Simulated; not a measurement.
**CdAu: relaxing cell and atoms**

The start is CdAu, a known structure type filled with other elements, at an estimated volume. Where does it settle when we relax cell and atoms, and what is it like there?

Program: an electronic-structure code. Level of theory: DFT, PBE, no spin polarisation, plane waves, PAW. These are calculated values, not measurements.

## 1. Geometry

It takes space group P4_2/ncm (No. 138, tetragonal). The conventional cell has a = 3.805 Å, b = 3.805 Å, c = 12.010 Å, α = 90.00°, β = 90.00°, γ = 90.00°. Around Au (site symmetry 2/m) lie 2 Cd at 2.28 Å. Around Cd (site symmetry 2mm) lie 2 Au at 2.28 Å.

Coordinates:

```
Au Cd
1.0
     3.80518    0.00000    0.00000
     0.00000    3.80518    0.00000
     0.00000    0.00000   12.01038
Au Cd
4 4
Direct
  0.00000 0.00000 0.00000
  0.50000 0.00000 0.50000
  0.50000 0.50000 0.00000
  0.00000 0.50000 0.50000
  0.25000 0.25000 0.15300
  0.25000 0.25000 0.65300
  0.75000 0.75000 0.34700
  0.75000 0.75000 0.84700
```

The first density is read from a saved solution for the starting cell.

## 2. Relaxing

input.yaml

```yaml
crystal:
  lattice:
    - [3.805181, 0.0, 0.0]
    - [0.0, 3.805181, 0.0]
    - [0.0, 0.0, 12.010377]
  atoms:
    - { symbol: Au, position: [0.0, 0.0, 0.0] }
    - { symbol: Au, position: [0.5, 0.0, 0.5] }
    - { symbol: Au, position: [0.5, 0.5, 0.0] }
    - { symbol: Au, position: [0.0, 0.5, 0.5] }
    - { symbol: Cd, position: [0.25, 0.25, 0.153] }
    - { symbol: Cd, position: [0.25, 0.25, 0.653] }
    - { symbol: Cd, position: [0.75, 0.75, 0.347] }
    - { symbol: Cd, position: [0.75, 0.75, 0.847] }
  symmetry: { tolerance: 0.0003 }
kpoints:
  mp_grid: { grid: [9, 9, 3], shift: [0, 0, 0] }
magnetization:
  spin_polarized: false
scf:
  occupations: { method: fermi_dirac }
  lower_state_search: "off"
hamiltonian:
  pseudopotentials: { kind: paw }
  xc: pbe
basis:
  ecutwfc: 420
  fft_grid_basis: typed
relax:
  max_steps: 40
  cell: { p_target: 0.0 }
output:
  forces: true
  stress: true
  eigenvalues: true
  bader: true
  populations: true
  elf: true
  write_potential: true
  volumetric_format: npy
  dos:
    e_range: [-12, 8]
    de: 0.05
    projected: { site_lists: { Au: [Au], Cd: [Cd] } }
  write_density: true
checkpoint:
  read: saved_state
```

Started as:

```console
dft run input.yaml --threads 2 --pin off --max-ram 3584MiB --backend cpu --events-out ev --progress --plain --runs-dir out
```

**Question.** What will these runs give? Wanted: moves; energy gained; largest move; cell; volume; pressure at the end; character; Bader charges.

**Answer**, as computed:

```
                                                 quantity                                                                       value
                                                    moves                                                                           5
                                            energy gained                                                             1185.4 meV/atom
                                             largest move                                                                 0.54 Å (Cd)
                     space group (0.01 Å), before / after                                                         P4_2/ncm / P4_2/ncm
                                                     cell  a = 3.841 Å, b = 3.841 Å, c = 12.786 Å, α = 90.00°, β = 90.00°, γ = 90.00°
                                                   volume                                                      23.58 Å³/atom (+8.5 %)
                                      pressure at the end                                                                   -0.02 GPa
           formation energy (elements from separate runs)                                                                0.04 eV/atom
                                                character                                                                       metal
density of states, mean within 0.25 eV of the Fermi level                                                         2.3 per eV per cell
                                            Bader charges                                                        Au -0.23, Cd +0.23 e
```

The volume grew by 8.5 %, and the largest move of an atom is 0.54 Å apart from the change of the cell; the energy fell by 1185.4 meV per atom. With 16 symmetry operations imposed, the end may be a saddle point towards distortions that break them. It is a metal; within 0.25 eV of the Fermi level the density of states averages 2.3 per eV per cell. Set against separate runs on the elements (Au fcc, Cd hcp), it forms at 0.04 eV per atom, so at this geometry it is not bound against them. By Bader's partition Cd gives up most (+0.23 e) and Au takes most (-0.23 e).

Run time: the run behind this (8 atoms in its input) took 2.1 min of wall time on 2 threads of Arm Neoverse V2. The host was shared, and the program was a development build.
